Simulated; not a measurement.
## Co3W at a changed volume — field gradients at the nuclei

The cell is a COD entry, relaxed with PBE at fixed cell and then changed (volume scaled by 0.98, ions relaxed).

```cif
data_Co3W
_symmetry_space_group_name_H-M 'P6_3/mmc'
_symmetry_Int_Tables_number 194
_cell_length_a 5.0856
_cell_length_b 5.0856
_cell_length_c 4.0923
_cell_angle_alpha 90.000
_cell_angle_beta 90.000
_cell_angle_gamma 120.000
loop_
_atom_site_label
_atom_site_type_symbol
_atom_site_symmetry_multiplicity
_atom_site_Wyckoff_symbol
_atom_site_fract_x
_atom_site_fract_y
_atom_site_fract_z
Co Co 6 h 0.8380 0.6759 0.2500
W W 2 c 0.3333 0.6667 0.2500
```

One atom of each set is listed.

All values are calculated (DFT, PBE, plane waves and PAW, scalar-relativistic, collinear spin, 420 eV cutoff, Γ-centred 11×11×11 k-points, Fermi–Dirac smearing 0.05 eV), not measured. Start moments as typed (μB): 2 on each Co, none on the rest.

C_Q = eQV_zz/h, which is 24.18 MHz for Q = 1 b and V_zz = 10²¹ V/m²; η = (V_xx − V_yy)/V_zz.

Co-59: I = 7/2, Q = 420.0 mb. Nuclear quadrupole moments: year-2017 set (Pyykkö).

Question: Give the quadrupolar parameters of the distinct sites.

Answer: 

| site | atoms | first shell | V_zz (10²¹ V/m²) | η | C_Q (MHz) |
| --- | --- | --- | --- | --- | --- |
| Co | 6 | 8 Co at 2.47–2.61 Å, 4 W at 2.54 Å | -1.40 | 0.04 | -14.2 |
| W | 2 | 12 Co at 2.54 Å | -3.87 | 0.00 | – |

An axis of threefold or higher order runs through W, so V_zz lies along it and η is zero.

W has no stable isotope with a ground-state quadrupole moment in the table, so no C_Q is given.

With no gap above 0.1 eV, as in a metal, the gradients converge slowly in k; expect changes of a tenth or more on a denser mesh. Without spin–orbit coupling the gradients at and beside W can be off by some per cent, at some sites by more. With these PAW files V_zz is typically within 2 to 3 % of all-electron values, but misses above 10 % occur on Co. The run lost most of its start moments on Co; a state with other moments may lie lower. The magnetic order is the one that the run reached from its start moments, not necessarily the measured one (the real compound may not order at all).

The relaxation (3 steps) took 3.3 min of wall time (3.3 min of CPU time) and 1.4 GiB at its peak, on 1 thread of Intel Xeon 6975P-C (Granite Rapids) (x86_64; 16 cores open to the job, memory cap 3.0 GiB, no GPU), a shared host with a load of 0.5 a core.
